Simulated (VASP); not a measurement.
# MnF₂: phonons at the zone centre

MnF₂, P4_2/mnm (no. 136), 6 atoms in the cell. PBE, DFT+U, zone-centre phonons; PAW potentials Mn_pv, F (PBE set).

Geometry: relaxed with this functional.

## Input

INCAR:
```
SYSTEM = MnF2
PREC = Accurate ; ENCUT = 720
EDIFF = 1E-8 ; ISMEAR = 0
SIGMA = 0.02 ; LREAL = .False.
LASPH = .True. ; ALGO = Normal
NELM = 120 ; LWAVE = .False.
LCHARG = .False. ; GGA = PE
ISPIN = 2 ; MAGMOM = 4 -4 0 0 0 0
LORBIT = 11 ; LMAXMIX = 4
LDAU = .True. ; LDAUTYPE = 2
LDAUL = 2 -1 ; LDAUU = 3.9 0
LDAUJ = 0 0 ; IBRION = 6
NFREE = 2 ; POTIM = 0.015
NSW = 1 ; ISIF = 2
KPAR = 4
```

KPOINTS:
```
Automatic mesh
0
Gamma
  6 6 8
  0 0 0
```

POSCAR:
```
MnF2
1.0
    4.9611326838      0.0000000000      0.0000000000
    0.0000000000      4.9611326838      0.0000000000
    0.0000000000      0.0000000000      3.3442507638
Mn F
2 4
Direct
    0.5000000000      0.5000000000      0.5000000000
    0.0000000000      0.0000000000      0.0000000000
    0.8047053578      0.1952946422      0.5000000000
    0.6952946422      0.6952946422      0.0000000000
    0.1952946422      0.8047053578      0.5000000000
    0.3047053578      0.3047053578      0.0000000000
```

Commands:
```
cat potpaw_PBE.64/Mn_pv/POTCAR potpaw_PBE.64/F/POTCAR > POTCAR
mpirun -np 4 vasp_std > vasp.out
```

## Result

- Highest optical mode (cm⁻¹): 455
- Lowest optical mode (cm⁻¹, negative if imaginary): 64

Optical modes at the zone centre:

| cm⁻¹ |
|---|
| 63.6 |
| 119.9 |
| 156.9 |
| 156.9 |
| 220.0 |
| 230.7 |
| 230.7 |
| 248.0 |
| 248.0 |
| 280.1 |
| 315.7 |
| 321.7 |
| 346.5 |
| 346.5 |
| 454.7 |

Limits: the long-range field of polar modes isn't in these frequencies, so the longitudinal modes come out as transverse ones; the cell was relaxed beforehand at a higher cutoff and on a dense mesh; whether these settings would do for relaxing it wasn't tried.

VASP 6.6.1 took 772 s on 4 cores (AMD EPYC 9R45 (Zen 5)), a shared host.
